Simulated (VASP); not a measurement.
**ZnSnN2: phonons with PBE**

Crystal: ZnSnN2.

```xyz
8
Lattice="3.4091 0.0000 0.0000 0.0000 5.8916 0.0000 0.0000 0.0000 5.5414" Properties=species:S:1:pos:R:3 pbc="T T T"
Zn    0.0000    0.9894    2.7630
Zn    0.0000    4.9022    5.5338
Sn    1.7045    1.9360    5.5410
Sn    1.7045    3.9555    2.7703
N     0.0000    0.9492    4.8388
N     1.7045    1.9664    2.0970
N     1.7045    3.9252    4.8677
N     0.0000    4.9424    2.0681
```

The cell was built by a generator and needn't be a form met in nature.

* Program: VASP 6.6.1
* Task: phonons
* Functional: PBE
* Potentials or basis: VASP PAW PBE potentials, release 64 (Zn, Sn_d, N)
* Cutoff: 520 eV
* k mesh: 8 × 5 × 5
* Occupations: gaussian, width 0.1 eV
* Spin: no spin polarisation
* By perturbation theory: no
* Further INCAR settings: ALGO = Normal; EDIFF = 1e-08; IBRION = 6; POTIM = 0.015; NSW = 1

```json
{
 "Highest phonon frequency at Γ, LO-TO splitting left out": "608 cm⁻¹"
}
```

Phonon frequencies in cm⁻¹ (negative: imaginary):
```
              q point                                                                               frequencies
(0.000, 0.000, 0.000)  0 0 0 84 101 109 132 136 166 215 227 243 391 395 416 439 470 506 545 548 555 567 595 608
```

Wall time 20 min on 8 MPI ranks on Intel(R) Xeon(R) Platinum 8488C (Sapphire Rapids) (shared host), peak memory 0.78 GiB a rank.
